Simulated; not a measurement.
Two states of CoCl2

```yaml
crystal:
  lattice:
    - [5.68812, 0.00000, 0.00000]
    - [0.00000, 5.68812, 0.00000]
    - [0.00000, 0.00000, 3.73909]
  atoms:
    - { symbol: Co, position: [0.00000, 0.00000, 0.00000] }
    - { symbol: Co, position: [0.50000, 0.50000, 0.50000] }
    - { symbol: Cl, position: [0.30400, 0.30400, 0.00000] }
    - { symbol: Cl, position: [0.69600, 0.69600, 0.00000] }
    - { symbol: Cl, position: [0.80400, 0.19600, 0.50000] }
    - { symbol: Cl, position: [0.19600, 0.80400, 0.50000] }
```

The numbers come from plane-wave PAW DFT: PBE, 420 eV, 4×4×6 Γ-centred k points, fermi-dirac occupations (width 0.1 eV). Nothing was relaxed.

State A: Co1 up, Co2 up (collinear spin). State B: Co1 up, Co2 down (collinear spin).

**Question.** Compare the two self-consistent states.

**Answer.** State B is lower by 18.0 meV an atom at zero smearing.

| state | free energy (meV/atom) | largest moment in a small sphere (μB) | net moment (μB/cell) | gap on mesh (eV) | pressure (GPa) | largest force (eV/Å) |
| --- | --- | --- | --- | --- | --- | --- |
| A | 18.4 | 2.49 | 5.93 | metal | -0.9 | 0.01 |
| B | 0.0 | 2.39 | 0.00 | 0.16 | -1.1 | 0.02 |

Origin: a known structure type with other elements, at an estimated volume, so it need not be a known compound. Caveats: semilocal functionals often miss the gap of such magnets; the gap is not wide against the smearing.

Timing: of two timed runs behind this (inputs of 6 atoms), the shorter took 50 s of wall time and the longer 70 s, on one thread (processor not recorded). The program was a development build.
